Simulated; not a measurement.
ThPd2Ge2 (ThCr2Si2-type structure)

The computed numbers are results of PBE, scalar-relativistic (no spin polarisation) in a plane-wave PAW code at 420 eV, Γ-centred 10×10×10 mesh, 0.05 eV Gaussian smearing. The datasets are the program's generated set soft_2.

```yaml
crystal:
  lattice:
    - [-2.16825, 2.16825, 5.11458]
    - [2.16825, -2.16825, 5.11458]
    - [2.16825, 2.16825, -5.11458]
  atoms:
    - { symbol: Th, position: [0.00000, 0.00000, 0.00000] }
    - { symbol: Pd, position: [0.75000, 0.25000, 0.50000] }
    - { symbol: Pd, position: [0.25000, 0.75000, 0.50000] }
    - { symbol: Ge, position: [0.37903, 0.37903, 0.00000] }
    - { symbol: Ge, position: [0.62097, 0.62097, 0.00000] }
```

The start was a prototype's sites filled with these elements; the Crystallography Open Database holds the compound in this structure.

Which orbitals carry the states at the Fermi level, and how many states are there?

Within 0.1 eV of it: Th 6d 27 %, Ge 4p 27 %, Pd 4d 25 % (shares among the projected shells). The density of states at the Fermi level is about 2.4 states/eV per cell, averaged over 0.3 eV.

Density of states (tetrahedra, averaged over 0.3 eV; states/eV per cell of 5 atoms; energy in eV from the Fermi level; projections on Löwdin-orthogonalised atomic orbitals, summed over sites):

```
    E  total  Pd 4d  Th 5f  Ge 4p  Th 6d  Ge 4s
-6.10    0.0    0.0    0.0    0.0    0.0    0.0
-5.80    0.1    0.1    0.0    0.1    0.0    0.0
-5.50    1.5    0.6    0.0    0.6    0.1    0.0
-5.20    3.9    1.5    0.0    1.6    0.3    0.0
-4.90    3.7    1.8    0.0    1.3    0.2    0.0
-4.60    5.1    3.2    0.0    1.4    0.3    0.0
-4.30    4.9    3.3    0.0    1.2    0.3    0.0
-4.00    7.7    5.5    0.1    1.4    0.5    0.0
-3.70   10.3    7.9    0.1    1.4    0.5    0.1
-3.40    7.7    6.1    0.1    0.9    0.4    0.1
-3.10    8.9    7.4    0.1    0.8    0.4    0.1
-2.80   10.0    8.8    0.1    0.6    0.3    0.1
-2.50    5.7    4.6    0.1    0.6    0.2    0.1
-2.20    2.6    1.7    0.0    0.5    0.2    0.1
-1.90    2.0    0.9    0.0    0.4    0.3    0.1
-1.60    2.7    0.9    0.1    0.9    0.5    0.1
-1.30    2.2    0.7    0.1    0.8    0.4    0.1
-1.00    3.2    1.0    0.1    1.0    0.8    0.1
-0.70    5.7    2.4    0.2    1.6    1.2    0.1
-0.40    3.5    1.3    0.2    0.9    0.9    0.1
-0.10    2.4    0.6    0.3    0.6    0.6    0.1
 0.20    2.2    0.5    0.4    0.6    0.6    0.1
 0.50    1.8    0.3    0.5    0.4    0.5    0.0
 0.80    1.7    0.2    0.6    0.3    0.4    0.0
 1.10    2.8    0.3    1.4    0.3    0.7    0.1
 1.40    6.1    0.3    3.7    0.4    1.2    0.2
 1.70   11.3    0.3    9.6    0.3    0.6    0.1
 2.00   21.4    0.3   19.3    0.3    1.2    0.1
 2.30    5.6    0.2    3.7    0.2    1.3    0.2
 2.60    3.7    0.2    1.4    0.2    1.2    0.5
 2.90    3.7    0.2    0.9    0.3    1.4    0.5
 3.20    3.7    0.2    0.8    0.5    1.5    0.3
 3.50    4.0    0.2    0.6    0.8    1.7    0.3
 3.80    4.7    0.2    0.5    1.0    2.1    0.3
 4.10    3.8    0.2    0.3    0.8    1.8    0.2
```

Spin–orbit coupling, which matters for such heavy elements, is left out.

Run time: the PBE single point behind this (5 atoms in its input) needed 44 s on 4 threads of Arm Neoverse V1, with a peak memory of 1.2 GiB. Command: `dft run input.yaml --threads 4 --pin off --max-ram 8192MiB --backend cpu --events-out ev --progress --plain --runs-dir out`. The host was shared with other jobs. The program was a development build.
